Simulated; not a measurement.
## What a trial cell of Te3Se relaxes into

These are results of DFT r2SCAN, scalar-relativistic, plane waves, PAW, not measurements. Cutoff 500 eV, Γ-centred k mesh, Gaussian smearing, no spin polarisation in the final step.

Te3Se was placed on the anti-ReO3 structure type (Pm-3m, No. 221), with Se in place of Re, Te in place of O, at a guessed volume.

```
Te Se
1.0
     5.05909    0.00000    0.00000
     0.00000    5.05909    0.00000
     0.00000    0.00000    5.05909
Te Se
3 1
Cartesian
  2.5295 0.0000 0.0000
  0.0000 2.5295 0.0000
  0.0000 0.0000 2.5295
  0.0000 0.0000 0.0000
```

Cell and atoms relax at zero pressure; the relaxation can't lower the symmetry of the start. After a coarse first stage the cell is made exact in the group found at 0.06 Å.

Energies over the elements count from the elements' standard structures at the same level, with no empirical corrections.

Problem. What does it relax into?

Solution. It keeps Pm-3m (No. 221). The result has the ReO3 structure. Conventional cell: a = 5.524 Å. Te has 2 Se at 2.76 Å; Se is coordinated by 6 Te at 2.76 Å.

```
Te Se
1.0
     5.52354    0.00000    0.00000
     0.00000    5.52354    0.00000
     0.00000    0.00000    5.52354
Te Se
3 1
Direct
  0.50000 0.00000 0.00000
  0.00000 0.50000 0.00000
  0.00000 0.00000 0.50000
  0.00000 0.00000 0.00000
```

Problem. What are its volume, energy, density and gap?

Solution. The volume per atom is 42.13 Å³. The density is 4.55 g/cm³ and the energy over the elements is 0.72 eV/atom. The gap on the 8×8×8 mesh is 0 eV (a metal).

The final run used a 8×8×8 mesh on its 4-atom cell and 0.10 eV smearing. The k mesh leaves about 4 meV/atom of noise in metals. Spin–orbit coupling is left out. Symmetry constrained the relaxation, so the result can be a saddle point. The steps took roughly 2.2 core-minutes in all.